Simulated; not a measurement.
Computed with DFT PBE, scalar-relativistic, plane waves, PAW. All cells share a 420 eV cutoff and Γ-centred k meshes spaced about 0.3 Å⁻¹ or finer (0.25 for metals, 2π included). No spin polarisation.

Structures of Lu3HgH4, relaxed with PBE:

A.

```
Lu Hg H
1.0
     3.59762    0.00000    0.00000
     0.00000    3.59762    0.00000
     0.00000    0.00000    8.56132
Lu Hg H
3 1 4
Direct
  0.50000 0.50000 0.71375
  0.50000 0.50000 0.28625
  0.00000 0.00000 0.00000
  0.00000 0.00000 0.50000
  0.50000 0.00000 0.85620
  0.00000 0.50000 0.85620
  0.50000 0.00000 0.14380
  0.00000 0.50000 0.14380
```

B.

```
Lu Hg H
1.0
     4.97531    0.00000    0.00000
     0.00000    4.97531    0.00000
     0.00000    0.00000    4.97531
Lu Hg H
3 1 4
Direct
  0.50000 0.50000 0.00000
  0.50000 0.00000 0.50000
  0.00000 0.50000 0.50000
  0.00000 0.00000 0.00000
  0.32559 0.32559 0.32559
  0.32559 0.67441 0.67441
  0.67441 0.32559 0.67441
  0.67441 0.67441 0.32559
```

C.

```
Lu Hg H
1.0
     3.47996    2.00916    2.99819
    -3.47996    2.00916    2.99819
     0.00000   -4.01831    2.99819
Lu Hg H
3 1 4
Direct
  0.36300 0.84660 0.36300
  0.36300 0.36300 0.84660
  0.84660 0.36300 0.36300
  0.93910 0.93910 0.93910
  0.54523 0.14847 0.54523
  0.54523 0.54523 0.14847
  0.14847 0.54523 0.54523
  0.61221 0.61221 0.61221
```

With PBE the energies per atom relative to A are: B +295 meV, C +253 meV.

Task: Does r2SCAN, as single points on these cells at 500 eV, keep the order?

Result: The order stays A < C < B.

```
cell   group  coarse PBE screen (meV/atom, to 10)  PBE, fine mesh (meV/atom)  r2SCAN at the PBE cell (meV/atom)  r2SCAN pressure (GPa)  gap PBE (eV)  gap r2SCAN (eV)
   A  P4/mmm                                    0                          0                                  0                   -1.9          0.00             0.00
   B   P-43m                                  260                        295                                322                   -1.5          0.00             0.00
   C     R3m                                  220                        253                                276                   -1.3          0.00             0.00
```

Energies count from A, gaps are read on the mesh, and pressure is positive in compression.

Spin–orbit coupling, which can matter for Hg, is left out. With hydrogen, zero-point motion can shift such differences by 10 meV/atom or more. With atoms moved at random, A came back. B and C had no clear such test and can be saddle points.

Wall time of the runs, where recorded: r2SCAN single point (3 runs, 8 atoms), 15 to 28 s each on one thread; PBE cell relaxation (3 runs, 8 atoms), 39 s to 1.7 min each on one thread; PBE phonon run, 8.6 min on 3 threads. They ran on Intel Xeon 6975P-C (Granite Rapids). Launch command of the longest: `dft run input.yaml --threads 3 --pin off --max-ram 7680MiB --backend cpu --events-out ev --progress --plain --runs-dir out`. Each time covers all that its run computed. The hosts were shared, and the program was a development build.
